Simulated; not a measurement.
The elements of this relaxed trial crystal are hidden behind letters.

```
lattice vectors (Å)
   3.0118   -4.1521    0.0000
   3.0118    4.1521    0.0000
   0.0000    0.0000    3.0748
fractional positions
X 0.0000 0.0000 0.0000
Z 0.0000 0.5000 0.5000
Z 0.5000 0.0000 0.5000
Q 0.2443 0.2443 0.5000
Q 0.7557 0.7557 0.5000
Q 0.7384 0.2616 0.0000
Q 0.2616 0.7384 0.0000
```

Level of theory: DFT PBE, scalar-relativistic, plane waves, PAW. Settings of the last relaxation (7-atom cell): 420 eV, 6×6×10 k points, Gaussian smearing of 0.10 eV, no spin polarisation.

| Property | Result |
| --- | --- |
| Space group | Cmmm (No. 65) |
| Conventional cell | a = 6.024 Å, b = 8.304 Å, c = 3.075 Å |
| Volume per atom | 10.99 Å³ |
| Density | 13.06 g/cm³ |
| Energy over the elements | −0.38 eV/atom |
| Gap on the 6×6×10 mesh of the 7-atom cell | 0 eV (a metal) |

Energies are uncorrected and count from the elements' standard states at the same level.

Question: X is a d-block element of period 6, Z is a d-block element of period 6 and Q is a p-block element of period 2. Which elements are they?

Answer: X = Ta, Z = W, Q = N, so the formula is TaW2N4. Density times volume gives a mean mass of 13.06 × 10.99/1.6605 = 86.4 u per atom, and this set has 86.4 u. Ta is surrounded by 6 N at 2.13–2.17 Å, 8 W at 2.99 Å and 2 Ta at 3.07 Å; W is surrounded by 6 N at 2.08–2.15 Å and 4 Ta at 2.99 Å; around N on a site of symmetry 2mm lie 2 W at 2.08 Å and 2 Ta at 2.13 Å; 1 more site not described. Other sets within the hints have nearly the same mass, so mass alone doesn't settle it; this one was computed.

Spin–orbit coupling, which can matter for Ta and W, is left out. A later test with randomly moved atoms ended 16 meV/atom lower on a coarse mesh, in Cm at a loose tolerance, which is no clear verdict on its stability. Another cell of the same search, in C2/m, lies 85 meV/atom lower, so this cell isn't the stable form at this level.

Wall times with 7 atoms in the input, where recorded: PBE single point (2 runs), 17 to 18 s each; PBE cell relaxation (3 runs), 15 s to 2.3 min each. They ran on one thread of Intel Xeon Platinum 8259CL (Skylake/Cascade Lake). Launch command: `dft run input.yaml --threads 1 --pin off --max-ram 2560MiB --backend cpu --events-out ev --progress --plain --runs-dir out`. The times give a sense of scale, and aren't a controlled comparison. The hosts were shared, so the times are rough. The program was a development build.
